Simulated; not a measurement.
Method: DFT PBE, scalar-relativistic, plane waves, PAW. All cells share a 420 eV cutoff and Γ-centred k meshes spaced about 0.3 Å⁻¹ or finer (0.25 for metals, 2π included). Collinear spin where magnetic atoms keep a moment.

Relaxed structures of MnH4, with energies over the first row. Coordination counts H atoms around Mn (those within 1.25 times the shortest such distance or 1.15 times the sum of covalent radii).

```json
{"#": "1", "form": "C2/m", "sites": "Mn 2a; H 4i, 4i", "V (Å³/atom)": "9.9", "coordination": "Mn 6", "ΔE (meV/atom)": "0", "moments": "ferromagnetic moments up to 1.8 μB"}
{"#": "2", "form": "P4/mmm", "sites": "Mn 1c; H 4i", "V (Å³/atom)": "7.4", "coordination": "Mn 8", "ΔE (meV/atom)": "151", "moments": "ferromagnetic moments up to 1.5 μB"}
```

A further structure, relaxed alike (ferromagnetic moments up to 1.1 μB):

```cif
data_structure
_symmetry_space_group_name_H-M 'Cmmm'
_symmetry_Int_Tables_number 65
_cell_length_a 2.6422
_cell_length_b 4.3626
_cell_length_c 6.3246
_cell_angle_alpha 90.000
_cell_angle_beta 90.000
_cell_angle_gamma 90.000
_cell_volume 72.90
loop_
_atom_site_label
_atom_site_type_symbol
_atom_site_symmetry_multiplicity
_atom_site_Wyckoff_symbol
_atom_site_fract_x
_atom_site_fract_y
_atom_site_fract_z
_atom_site_occupancy
Mn1 Mn 2 a 0.00000 0.00000 0.00000 1
H1 H 8 o 0.16664 0.00000 0.74654 1
```

Problem. Place it among the others.

Solution. It is the highest, 254 meV/atom above row 1, with space group Cmmm (No. 65) and 7.3 Å³/atom. Counting H atoms around Mn, this cell has Mn 4 and row 1 has Mn 6. This cell holds H–H pairs (shortest 0.88 Å); row 1 holds H–H pairs as short as in free H₂ molecules (shortest 0.75 Å). Around Mn lie 4 H at 1.66 Å and 6 Mn at 2.55–2.64 Å; around H lie 1 H at 0.88 Å and 1 Mn at 1.66 Å.

Even the lowest cell shown lies +0.07 eV/atom against the elements' standard structures at this level. Weakly bound directions are ill-defined at this level, which has no dispersion term (C2/m, P4/mmm, Cmmm), and this can change margins and order among such cells. With hydrogen, zero-point motion can shift such differences by 10 meV/atom or more. The magnetic state reached may not be the lowest. Cells relaxed within their symmetry can be saddle points. Some candidate types were left out of the draw beforehand, so a known form may be missing.

Time and hardware: 3 of the runs behind this (PBE cell relaxation; inputs of 5 atoms) needed 28 s to 2.7 min of wall time each, on one thread of Intel Xeon Platinum 8488C (Sapphire Rapids). Launch command: `dft run input.yaml --threads 1 --pin off --max-ram 2560MiB --backend cpu --events-out ev --progress --plain --runs-dir out`. The hosts were shared with other jobs. The program was a development build.
